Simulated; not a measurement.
**ZrS (rocksalt): other levels of theory at one geometry**

One table from this session's results is given with a row withheld; the runs are named, their logs left out.

Method: DFT at several levels, plane waves, PAW.

1 further run of the same task is left out (it didn't finish). Runs told in other sessions of the task aren't counted.

## Starting point

Symmetry: Fm-3m, No. 225, cubic system. The conventional cell has a = 5.227 Å, b = 5.227 Å, c = 5.227 Å, α = 90.00°, β = 90.00°, γ = 90.00°. Around Zr (site symmetry m-3m) lie 6 S at 2.61 Å. S (site symmetry m-3m) is surrounded by 6 Zr at 2.61 Å.

As a file:

```cif
data_structure
_symmetry_space_group_name_H-M 'Fm-3m'
_symmetry_Int_Tables_number 225
_cell_length_a 5.2268
_cell_length_b 5.2268
_cell_length_c 5.2268
_cell_angle_alpha 90.000
_cell_angle_beta 90.000
_cell_angle_gamma 90.000
_cell_volume 142.79
loop_
_atom_site_label
_atom_site_type_symbol
_atom_site_symmetry_multiplicity
_atom_site_Wyckoff_symbol
_atom_site_fract_x
_atom_site_fract_y
_atom_site_fract_z
_atom_site_occupancy
Zr1 Zr 4 b 0.50000 0.00000 0.00000 1
S1 S 4 a 0.00000 0.00000 0.00000 1
```

An earlier run at PBE left this cell at 17.849 Å³/atom and 0.00 GPa (12×12×12 mesh), a metal on this mesh.

Levels to run: PBE+SOC; r²SCAN; PBEsol; LDA. Hardware: 4 threads of Arm Neoverse V1, shared host.

The first run:

Input file input.yaml:

```yaml
crystal:
  lattice:
    - [0.0, 2.6134080416, 2.6134080416]
    - [2.6134080416, 0.0, 2.6134080416]
    - [2.6134080416, 2.6134080416, 0.0]
  atoms:
    - { symbol: Zr, position: [0.5, 0.5, 0.5] }
    - { symbol: S, position: [0.0, 0.0, 0.0] }
basis:
  ecutwfc: 420
  ecutrho_ratio: 4
kpoints:
  mp_grid: { grid: [12, 12, 12] }
hamiltonian:
  xc: pbe
scf:
  occupations: { method: gaussian, width: 0.05 }
output:
  forces: true
  stress: true
  eigenvalues: true
  populations: true
  dos: { projected: true, de: 0.02 }
  write_density: true
  write_potential: true
  elf: true
  volumetric_format: npy
magnetization:
  noncollinear: true
  spin_orbit: true
```

The run is started by

```sh
> dft run input.yaml --threads 4 --pin off --max-ram 7168MiB --backend cpu --events-out ev --progress --plain --runs-dir out
```

Among the steps run: PBE+SOC; r²SCAN; PBEsol; LDA.

One of the session's tables, all rows but one given; the rest of the session is left out.

```
  level  pressure (GPa)
    PBE             0.0
    LDA               ?
 PBEsol            -4.9
PBE+SOC             0.0
 r²SCAN            -0.3
```

Q: Estimate the row for LDA from the others.

The run gave: pressure (GPa): -7.6. In the column «pressure (GPa)» it is the lowest.

The pressure runs from -7.6 GPa (LDA) to 0.0 GPa (PBE+SOC); a negative pressure means that level wants a smaller cell, a positive one a larger cell. Total energies of different levels have different zeros and can't be compared.

Wall-clock times with 2 atoms in the input: LDA single point, 1.1 s; PBEsol single point, 1.2 s; r2SCAN single point, 2.4 s; PBE single point, 5.4 s; PBE single point with spin-orbit coupling, 6 s. They ran on 4 threads of Arm Neoverse V1. This isn't a like-for-like benchmark. The machines were shared with other jobs. The program was a development build.
